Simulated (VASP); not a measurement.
# H on Co(0001): binding against coverage, part 6 of 12

Aim: adsorption energy and work function of H on Co(0001) from low coverage to a full layer.

VASP 6.6.1, plane waves and PAW; the level of theory is named at each step.

Still holding for the runs below: The magnetic state follows from one typed start and may not be the lowest.

So far. Step 8 (The vacuum level with the adsorbate, coverage 1/1 …): The vacuum level lies 4.88 eV above the Fermi level at the upper face; the two faces differ by 0.12 eV, the step that the slab's dipole of -0.004 e·Å makes. Step 9 (Relaxing the slab, cell 2 x 2, k-mesh 6×6×1): The run ended after 6 ionic steps, 0.078 eV below its first step, once the forces on the free atoms met EDIFFG = -0.03.

### Step 10. The vacuum level, cell 2 x 2, k-mesh 6×6×1

Level of this step: PBE, spin-polarised from a ferromagnetic start; plane waves and PAW (Co) (VASP).

Input file INCAR:

```
SYSTEM = Co
PREC = Normal
ENCUT = 320
EDIFF = 1E-06
NELM = 120
ISMEAR = 1
SIGMA = 0.15
LREAL = Auto
ALGO = Fast
GGA = PE
NBANDS = 116
ISPIN = 2
MAGMOM = 2 2 2 2 2 2 2 2 2 2 2 2 2 2 2 2
LASPH = .TRUE.
LMAXMIX = 4
LORBIT = 11
LWAVE = .FALSE.
LCHARG = .FALSE.
KPAR = 4
NCORE = 2
IDIPOL = 3
LDIPOL = .TRUE.
DIPOL = 0.5 0.5 0.5
LVHAR = .TRUE.
LVACPOTAV = .TRUE.
```

Input file POSCAR:

```
Co
1.0
    4.9760102422      0.0000000000      0.0000000000
    2.4880051211      4.3093512792      0.0000000000
    0.0000000000      0.0000000000     21.0369379516
Co
16
Selective dynamics
Direct
    0.8333333300      0.3333333300      0.3565157600  F F F
    0.3333333300      0.3333333300      0.3565157600  F F F
    0.8333333300      0.8333333300      0.3565157600  F F F
    0.3333333300      0.8333333300      0.3565157600  F F F
    0.0000000000      0.0000000000      0.4521719200  F F F
    0.5000000000      0.0000000000      0.4521719200  F F F
    0.0000000000      0.5000000000      0.4521719200  F F F
    0.5000000000      0.5000000000      0.4521719200  F F F
    0.8333333300      0.3333333300      0.5501125960  T T T
    0.3333333300      0.3333333300      0.5501125960  T T T
    0.8333333300      0.8333333300      0.5501125960  T T T
    0.3333333300      0.8333333300      0.5501125960  T T T
    0.0000000000      0.0000000000      0.6425013912  T T T
    0.5000000000      0.0000000000      0.6425013912  T T T
    0.0000000000      0.5000000000      0.6425013912  T T T
    0.5000000000      0.5000000000      0.6425013912  T T T
```

Input file KPOINTS:

```
Automatic mesh
0
Gamma
6 6 1
0 0 0
```

The projector-augmented-wave data sets are Co (PBE family, release 64).

Command:

```console
> mpirun -np 8 vasp_std
```

Output:

```text
[... set-up lines as in an earlier step ...]
 entering main loop
       N       E                     dE             d eps       ncg     rms          rms(c)
DAV:   1     0.933249300173E+03    0.93325E+03   -0.46520E+04  3264   0.929E+02
DAV:   2    -0.426120145116E+02   -0.97586E+03   -0.89784E+03  3248   0.261E+02
DAV:   3    -0.120664038881E+03   -0.78052E+02   -0.70626E+02  3464   0.102E+02
DAV:   4    -0.122449990062E+03   -0.17860E+01   -0.17779E+01  3556   0.183E+01
[...]
RMM:  35    -0.106997720064E+03   -0.78552E-05   -0.84857E-07  2552   0.229E-03    0.715E-03
RMM:  36    -0.106997721521E+03   -0.14574E-05   -0.45313E-07  2482   0.171E-03    0.504E-03
RMM:  37    -0.106997722326E+03   -0.80468E-06   -0.24311E-07  2398   0.177E-03
 [... a notice as in an earlier step ...]

   1 F= -.10699772E+03 E0= -.10700224E+03  d E =0.135599E-01  mag=    27.1982
```

The job ended after 2.2 min (8 MPI ranks of AMD EPYC 7R43, shared host; peak memory 1.9 GiB; 14 min of CPU time).

OUTCAR, selected parts (step 10):

```text
  Total       -5.3815022     -5.3815022     -3.0416598      0.0000000      0.0000000      0.0000000
  in kB      -19.1134206    -19.1134206    -10.8030286      0.0000000      0.0000000      0.0000000
  external PRESSURE =     -16.3432900 kB  Pullay stress =       0.0000000 kB

 POSITION                                       TOTAL-FORCE (eV/Angst)
 -----------------------------------------------------------------------------------
      4.97601      1.43645      7.50000         0.000000      0.000000      0.398196
      2.48801      1.43645      7.50000        -0.000000     -0.000000      0.398196
      6.22001      3.59113      7.50000         0.000000      0.000000      0.398196
      3.73201      3.59113      7.50000        -0.000000     -0.000000      0.398196
      0.00000      0.00000      9.51231        -0.000000     -0.000000     -0.439909
      2.48801      0.00000      9.51231         0.000000     -0.000000     -0.439909
      1.24400      2.15468      9.51231        -0.000000      0.000000     -0.439909
      3.73201      2.15468      9.51231         0.000000     -0.000000     -0.439909
      4.97601      1.43645     11.57268        -0.000000     -0.000000      0.027802
      2.48801      1.43645     11.57268        -0.000000     -0.000000      0.027802
      6.22001      3.59113     11.57268        -0.000000     -0.000000      0.027802
      3.73201      3.59113     11.57268        -0.000000     -0.000000      0.027802
      0.00000      0.00000     13.51626        -0.000000     -0.000000      0.013911
      2.48801      0.00000     13.51626         0.000000      0.000000      0.013911
      1.24400      2.15468     13.51626        -0.000000      0.000000      0.013911
      3.73201      2.15468     13.51626         0.000000      0.000000      0.013911
 -----------------------------------------------------------------------------------
    total drift:                               -0.000008     -0.000005      0.026048

  FREE ENERGIE OF THE ION-ELECTRON SYSTEM (eV)
  ---------------------------------------------------
  free  energy   TOTEN  =      -106.9977223258 eV

  energy  without entropy=     -107.0112822626  energy(sigma->0) =     -107.00224230

 magnetization (x)
# of ion       s       p       d       tot
------------------------------------------
    1       -0.012  -0.044   1.802   1.746
    2       -0.012  -0.044   1.802   1.746
    3       -0.012  -0.044   1.802   1.746
    4       -0.012  -0.044   1.802   1.746
    5       -0.013  -0.051   1.769   1.705
    6       -0.013  -0.051   1.769   1.705
    7       -0.013  -0.051   1.769   1.705
    8       -0.013  -0.051   1.769   1.705
    9       -0.013  -0.052   1.758   1.694
   10       -0.013  -0.052   1.758   1.694
   11       -0.013  -0.052   1.758   1.694
   12       -0.013  -0.052   1.758   1.694
   13       -0.012  -0.044   1.786   1.729
[...]
--------------------------------------------------
tot         -0.201  -0.762  28.459  27.496

[... 2 parts as in an earlier step ...]

[... 1 further part left out ...]
[key lines of the parts left out:]
E-fermi :   1.0303
```

Zero at the Fermi level. Planar average of the electrostatic potential against height:

```csv
height (Å),planar average of the electrostatic potential (eV)
0.0,4.95
0.5,4.98
1.0,4.98
1.5,4.98
2.0,4.98
2.5,4.98
3.0,4.98
3.5,4.98
4.0,4.97
4.5,4.95
5.0,4.89
5.5,4.67
6.0,3.88
6.5,1.10
7.0,-9.13
7.5,-22.1
8.0,-9.17
8.5,-0.977
9.0,-8.84
9.5,-22.2
10.0,-9.74
10.5,-0.657
11.0,-6.87
11.5,-22.0
12.0,-12.0
12.5,-1.62
13.0,-8.76
13.5,-22.1
14.0,-9.72
14.5,0.916
15.0,3.79
15.5,4.60
16.0,4.83
16.5,4.90
17.0,4.92
17.5,4.92
18.0,4.92
18.5,4.92
19.0,4.92
19.5,4.92
20.0,4.92
20.5,4.92
```

The vacuum level lies 4.92 eV above the Fermi level at the upper face; the two faces differ by 0.06 eV, the step that the slab's dipole of -0.007 e·Å makes.

The program found no field-free point at its default tolerance, but its printed level agrees with the flat part of the planar average.

### Step 11. Relaxing the adsorbate, coverage 1/4, k-mesh 6×6×1

This step: PBE, spin-polarised from a ferromagnetic start; plane waves and PAW (Co, H) (VASP 6.6.1).

System of this step: Co16H (Co(0001)). The cell holds 17 atoms: 16 Co and 1 H. Its edges and angles: a = 4.976 Å, b = 4.976 Å, c = 21.037 Å, α = 90.0°, β = 90.0°, γ = 60.0°. It derives from Co. 1 H over fcc sites of a 2 x 2 cell of Co(0001). Vacuum lies along c.

Input file INCAR:

```
SYSTEM = Co16H
PREC = Normal
ENCUT = 320
EDIFF = 1E-05
NELM = 120
ISMEAR = 1
SIGMA = 0.15
LREAL = Auto
ALGO = Fast
GGA = PE
NBANDS = 117
ISPIN = 2
MAGMOM = 2 2 2 2 2 2 2 2 2 2 2 2 2 2 2 2 0
LASPH = .TRUE.
LMAXMIX = 4
LORBIT = 11
LWAVE = .FALSE.
LCHARG = .FALSE.
KPAR = 4
NCORE = 2
IBRION = 2
NSW = 45
ISIF = 2
EDIFFG = -0.03
POTIM = 0.4
MAXMIX = 40
IDIPOL = 3
LDIPOL = .TRUE.
DIPOL = 0.5 0.5 0.511
```

Input file POSCAR:

```
Co16H
1.0
    4.9760102422      0.0000000000      0.0000000000
    2.4880051211      4.3093512792      0.0000000000
    0.0000000000      0.0000000000     21.0369379516
Co H
16 1
Selective dynamics
Direct
    0.8333333300      0.3333333300      0.3565157600  F F F
    0.3333333300      0.3333333300      0.3565157600  F F F
    0.8333333300      0.8333333300      0.3565157600  F F F
    0.3333333300      0.8333333300      0.3565157600  F F F
    0.0000000000      0.0000000000      0.4521719200  F F F
    0.5000000000      0.0000000000      0.4521719200  F F F
    0.0000000000      0.5000000000      0.4521719200  F F F
    0.5000000000      0.5000000000      0.4521719200  F F F
    0.8333333300      0.3333333300      0.5501126000  T T T
    0.3333333300      0.3333333300      0.5501126000  T T T
    0.8333333300      0.8333333300      0.5501126000  T T T
    0.3333333300      0.8333333300      0.5501126000  T T T
    0.0000000000      0.0000000000      0.6425013900  T T T
    0.5000000000      0.0000000000      0.6425013900  T T T
    0.0000000000      0.5000000000      0.6425013900  T T T
    0.5000000000      0.5000000000      0.6425013900  T T T
    0.1666666700      0.1666666700      0.6805297400  T T T
```

KPOINTS is that of step 10.

PAW data sets: Co and H (PBE family, release 64).

Command:

```console
> mpirun -np 8 vasp_std
```

Output:

```text
[banner, memory and clock lines left out]
running    8 mpi-ranks, on    1 nodes
[...]
LDA part: xc-table for (Slater+PW92), standard interpolation
 POSCAR, INCAR and KPOINTS ok, starting setup
[...]
entering main loop
       N       E                     dE             d eps       ncg     rms          rms(c)
DAV:   1     0.948675577294E+03    0.94868E+03   -0.46970E+04  3276   0.927E+02
DAV:   2    -0.435851271209E+02   -0.99226E+03   -0.91218E+03  3276   0.262E+02
DAV:   3    -0.124885250710E+03   -0.81300E+02   -0.73759E+02  3501   0.103E+02
DAV:   4    -0.126826922494E+03   -0.19417E+01   -0.19326E+01  3579   0.186E+01
[...]
RMM:  41    -0.110823928498E+03   -0.51235E-04   -0.33365E-06  2030   0.350E-03    0.137E-02
RMM:  42    -0.110823939806E+03   -0.11308E-04   -0.67342E-07  1531   0.218E-03    0.106E-02
RMM:  43    -0.110823946560E+03   -0.67540E-05   -0.55508E-07  1526   0.211E-03
   1 F= -.11082395E+03 E0= -.11082256E+03  d E =-.110824E+03  mag=    26.9834
[... from here on, the cycles between the ionic steps are left out ...]
   2 F= -.11086805E+03 E0= -.11086669E+03  d E =-.441016E-01  mag=    27.0009
   3 F= -.11087284E+03 E0= -.11087162E+03  d E =-.488978E-01  mag=    27.0038
   4 F= -.11088065E+03 E0= -.11087923E+03  d E =-.781003E-02  mag=    26.9995
   5 F= -.11089206E+03 E0= -.11089019E+03  d E =-.192135E-01  mag=    26.9825
   6 F= -.11089223E+03 E0= -.11089032E+03  d E =-.193822E-01  mag=    26.9795
   7 F= -.11089635E+03 E0= -.11089455E+03  d E =-.412492E-02  mag=    26.9871
   8 F= -.11089690E+03 E0= -.11089514E+03  d E =-.466857E-02  mag=    26.9900
   9 F= -.11089825E+03 E0= -.11089651E+03  d E =-.135124E-02  mag=    27.0012
  10 F= -.11089875E+03 E0= -.11089703E+03  d E =-.185966E-02  mag=    27.0091
  11 F= -.11089870E+03 E0= -.11089699E+03  d E =-.180169E-02  mag=    27.0247
  12 F= -.11089891E+03 E0= -.11089719E+03  d E =-.201119E-02  mag=    27.0159
  13 F= -.11089953E+03 E0= -.11089790E+03  d E =-.622332E-03  mag=    27.0253
 trial-energy change:   -0.000622  1 .order   -0.000663   -0.000883   -0.000443
 step:   5.1130(harm=  5.1130)  dis= 0.00861  next Energy=  -110.899793 (dE=-0.887E-03)
 reached required accuracy - stopping structural energy minimisation
```

Wall time 12 min (8 MPI ranks); peak memory 2 GiB.

From OUTCAR (step 11):

```text
  Total       -4.8005593     -4.8005593     -3.3016156      0.0000000      0.0000000      0.0000000
  in kB      -17.0500924    -17.0500924    -11.7263110      0.0000000      0.0000000      0.0000000
  external PRESSURE =     -15.2754986 kB  Pullay stress =       0.0000000 kB

 POSITION                                       TOTAL-FORCE (eV/Angst)
 -----------------------------------------------------------------------------------
      4.97601      1.43645      7.50000         0.002283     -0.001318      0.386390
      2.48801      1.43645      7.50000        -0.002283     -0.001318      0.386390
      6.22001      3.59113      7.50000         0.000000     -0.000000      0.452747
      3.73201      3.59113      7.50000        -0.000000      0.002636      0.386390
      0.00000      0.00000      9.51231        -0.020990     -0.012119     -0.414469
      2.48801      0.00000      9.51231         0.020990     -0.012119     -0.414469
      1.24400      2.15468      9.51231        -0.000000      0.024237     -0.414469
      3.73201      2.15468      9.51231         0.000000     -0.000000     -0.471909
      4.97666      1.43608     11.57081        -0.001223      0.000706      0.024960
      2.48736      1.43608     11.57081         0.001223      0.000706      0.024960
      6.22001      3.59113     11.57790         0.000000     -0.000000     -0.017258
      3.73201      3.59187     11.57081         0.000000     -0.001412      0.024960
      7.45525      4.30429     13.53104        -0.000891     -0.000514      0.003792
      4.98477      4.30429     13.53104         0.000891     -0.000514      0.003792
[...]
-----------------------------------------------------------------------------------
    total drift:                               -0.000009     -0.000005      0.013600

  FREE ENERGIE OF THE ION-ELECTRON SYSTEM (eV)
  ---------------------------------------------------
  free  energy   TOTEN  =      -110.8995286891 eV

  energy  without entropy=     -110.8946287092  energy(sigma->0) =     -110.89789536

 magnetization (x)
# of ion       s       p       d       tot
------------------------------------------
    1       -0.010  -0.038   1.812   1.764
    2       -0.010  -0.038   1.812   1.764
    3       -0.012  -0.040   1.802   1.750
    4       -0.010  -0.038   1.812   1.764
    5       -0.013  -0.048   1.755   1.694
    6       -0.013  -0.048   1.755   1.694
    7       -0.013  -0.048   1.755   1.694
    8       -0.014  -0.049   1.778   1.715
    9       -0.013  -0.050   1.772   1.710
   10       -0.013  -0.050   1.772   1.710
   11       -0.011  -0.047   1.706   1.648
   12       -0.013  -0.050   1.772   1.710
   13       -0.009  -0.034   1.676   1.632
[...]
--------------------------------------------------
tot         -0.198  -0.685  28.173  27.290

[... 2 parts as in an earlier step ...]

[... 2 further parts left out ...]
[key lines of the parts left out:]
E-fermi :   1.0783
```

Step by step:

```csv
step,energy less that of the first step (eV),largest force (eV/Å)
1,0.0000,0.8412
2,-0.0441,0.4760
3,-0.0489,0.3188
4,-0.0567,0.2676
5,-0.0681,0.1870
6,-0.0683,0.2229
7,-0.0724,0.1138
8,-0.0729,0.0733
9,-0.0743,0.0494
10,-0.0748,0.0319
11,-0.0747,0.0678
12,-0.0750,0.0418
13,-0.0756,0.0279
```

The atoms that moved most (Å):

```csv
atom,dx,dy,dz,length
H17,0.000,0.000,0.168,0.168
Co15,0.000,0.010,0.015,0.018
Co14,0.009,-0.005,0.015,0.018
Co13,-0.009,-0.005,0.015,0.018
Co16,0.000,0.000,-0.016,0.016
Co11,0.000,0.000,0.005,0.005
```

Final coordinates:

```xyz
17
Lattice="4.9760 0.0000 0.0000 2.4880 4.3094 0.0000 0.0000 0.0000 21.0369" Properties=species:S:1:pos:R:3
Co    4.9760    1.4365    7.5000
Co    2.4880    1.4365    7.5000
Co    6.2200    3.5911    7.5000
Co    3.7320    3.5911    7.5000
Co    0.0000    0.0000    9.5123
Co    2.4880    0.0000    9.5123
Co    1.2440    2.1547    9.5123
Co    3.7320    2.1547    9.5123
Co    4.9767    1.4361   11.5708
Co    2.4874    1.4361   11.5708
Co    6.2200    3.5911   11.5779
Co    3.7320    3.5919   11.5708
Co   -0.0088   -0.0051   13.5310
Co    2.4968   -0.0051   13.5310
Co    1.2440    2.1648   13.5310
Co    3.7320    2.1547   13.4998
H     1.2440    0.7182   14.4843
```

The run ended after 13 ionic steps, 0.076 eV below its first step, once the forces on the free atoms met EDIFFG = -0.03.

### Step 12. The vacuum level with the adsorbate, coverage 1/4, k-mesh 6×6×1

Edit INCAR of step 11 so:

```diff
@@ -3,3 +3,3 @@
 ENCUT = 320
-EDIFF = 1E-05
+EDIFF = 1E-06
 NELM = 120
@@ -20,8 +20,2 @@
 NCORE = 2
-IBRION = 2
-NSW = 45
-ISIF = 2
-EDIFFG = -0.03
-POTIM = 0.4
-MAXMIX = 40
 IDIPOL = 3
@@ -29 +23,3 @@
 DIPOL = 0.5 0.5 0.511
+LVHAR = .TRUE.
+LVACPOTAV = .TRUE.
```

Input file POSCAR:

```
Co16H
1.0
    4.9760102422      0.0000000000      0.0000000000
    2.4880051211      4.3093512792      0.0000000000
    0.0000000000      0.0000000000     21.0369379516
Co H
16 1
Selective dynamics
Direct
    0.8333333300      0.3333333300      0.3565157600  F F F
    0.3333333300      0.3333333300      0.3565157600  F F F
    0.8333333300      0.8333333300      0.3565157600  F F F
    0.3333333300      0.8333333300      0.3565157600  F F F
    0.0000000000      0.0000000000      0.4521719200  F F F
    0.5000000000      0.0000000000      0.4521719200  F F F
    0.0000000000      0.5000000000      0.4521719200  F F F
    0.5000000000      0.5000000000      0.4521719200  F F F
    0.8335065296      0.3332467302      0.5500236060  T T T
    0.3332467302      0.3332467302      0.5500236060  T T T
    0.8333333300      0.8333333300      0.5503603256  T T T
    0.3332467302      0.8335065296      0.5500236060  T T T
    0.9988262868      0.9988262868      0.6432038794  T T T
    0.5023474264      0.9988262868      0.6432038794  T T T
    0.9988262868      0.5023474264      0.6432038794  T T T
    0.5000000000      0.5000000000      0.6417186940  T T T
    0.1666666700      0.1666666700      0.6885157635  T T T
```

KPOINTS is that of step 11.

Command:

```console
> mpirun -np 8 vasp_std
```

Output:

```text
[... set-up lines as in an earlier step ...]
 entering main loop
       N       E                     dE             d eps       ncg     rms          rms(c)
DAV:   1     0.946836376128E+03    0.94684E+03   -0.46948E+04  3276   0.927E+02
DAV:   2    -0.441472013324E+02   -0.99098E+03   -0.91096E+03  3276   0.262E+02
DAV:   3    -0.124957848451E+03   -0.80811E+02   -0.73242E+02  3498   0.103E+02
DAV:   4    -0.126872201803E+03   -0.19144E+01   -0.19052E+01  3574   0.185E+01
[...]
RMM:  41    -0.110899575833E+03   -0.92782E-05   -0.59107E-07  2685   0.167E-03    0.763E-03
RMM:  42    -0.110899577668E+03   -0.18344E-05   -0.19472E-07  2561   0.135E-03    0.554E-03
RMM:  43    -0.110899578076E+03   -0.40812E-06   -0.13933E-07  2466   0.115E-03
 [... a notice as in an earlier step ...]

   1 F= -.11089958E+03 E0= -.11089795E+03  d E =-.489348E-02  mag=    27.0272
```

The job ended after 4.2 min (8 MPI ranks; peak memory 1.8 GiB).

Parts of OUTCAR (step 12):

```text
  Total       -4.7915216     -4.7915216     -3.2924053      0.0000000      0.0000000      0.0000000
  in kB      -17.0179930    -17.0179930    -11.6935985      0.0000000      0.0000000      0.0000000
  external PRESSURE =     -15.2431948 kB  Pullay stress =       0.0000000 kB

 POSITION                                       TOTAL-FORCE (eV/Angst)
 -----------------------------------------------------------------------------------
      4.97601      1.43645      7.50000         0.002198     -0.001269      0.386066
      2.48801      1.43645      7.50000        -0.002198     -0.001269      0.386066
      6.22001      3.59113      7.50000        -0.000000      0.000000      0.452372
      3.73201      3.59113      7.50000         0.000000      0.002538      0.386066
      0.00000      0.00000      9.51231        -0.021082     -0.012172     -0.414636
      2.48801      0.00000      9.51231         0.021082     -0.012172     -0.414636
      1.24400      2.15468      9.51231         0.000000      0.024344     -0.414636
      3.73201      2.15468      9.51231         0.000000      0.000000     -0.472294
      4.97666      1.43608     11.57081        -0.001184      0.000684      0.024707
      2.48736      1.43608     11.57081         0.001184      0.000684      0.024707
      6.22001      3.59113     11.57790        -0.000000      0.000000     -0.016418
      3.73201      3.59187     11.57081        -0.000000     -0.001367      0.024707
      7.45525      4.30429     13.53104        -0.001019     -0.000588      0.004524
      4.98477      4.30429     13.53104         0.001019     -0.000588      0.004524
[...]
-----------------------------------------------------------------------------------
    total drift:                               -0.000009     -0.000005      0.018990

  FREE ENERGIE OF THE ION-ELECTRON SYSTEM (eV)
  ---------------------------------------------------
  free  energy   TOTEN  =      -110.8995780759 eV

  energy  without entropy=     -110.8946845996  energy(sigma->0) =     -110.89794692

 magnetization (x)
# of ion       s       p       d       tot
------------------------------------------
    1       -0.010  -0.038   1.812   1.764
    2       -0.010  -0.038   1.812   1.764
    3       -0.012  -0.040   1.803   1.751
    4       -0.010  -0.038   1.812   1.764
    5       -0.013  -0.048   1.755   1.694
    6       -0.013  -0.048   1.755   1.694
    7       -0.013  -0.048   1.755   1.694
    8       -0.014  -0.049   1.777   1.715
    9       -0.013  -0.050   1.772   1.710
   10       -0.013  -0.050   1.772   1.710
   11       -0.011  -0.047   1.705   1.648
   12       -0.013  -0.050   1.772   1.710
   13       -0.009  -0.034   1.676   1.632
[...]
--------------------------------------------------
tot         -0.198  -0.685  28.173  27.290

[... 2 parts as in an earlier step ...]

[... 1 further part left out ...]
[key lines of the parts left out:]
E-fermi :   1.0788
```

At the end the adsorbate's closest contact with the slab is H-Co at 1.73 Å, 1.45 Å to the side of the slab's atom, and its lowest atom lies 0.95 Å above the highest atom of the slab.

The vacuum level lies 4.89 eV above the Fermi level at the upper face; the two faces differ by 0.07 eV, the step that the slab's dipole of -0.008 e·Å makes.

The program found no field-free point at its default tolerance, but its printed level agrees with the flat part of the planar average.

(Part 6 of 12 ends here.)

[Lines on the potential files, build, host, timing and source positions are cut from VASP's logs without a mark.]

[Logs are printed without paths, hosts, clocks, repeated set-up lines and the standing remarks that a program may print on its own settings, such as how far it seeks lower states.]

[Hosts, paths, dates, database ids (printed as entryN), source tags and the programs' standing remarks are cut or masked in the printed files.]

[Runs that stopped without an error message from VASP are left out.]

[In band tables of VASP the shares of atoms and orbitals are scaled to a sum of 1 inside the atoms' spheres.]
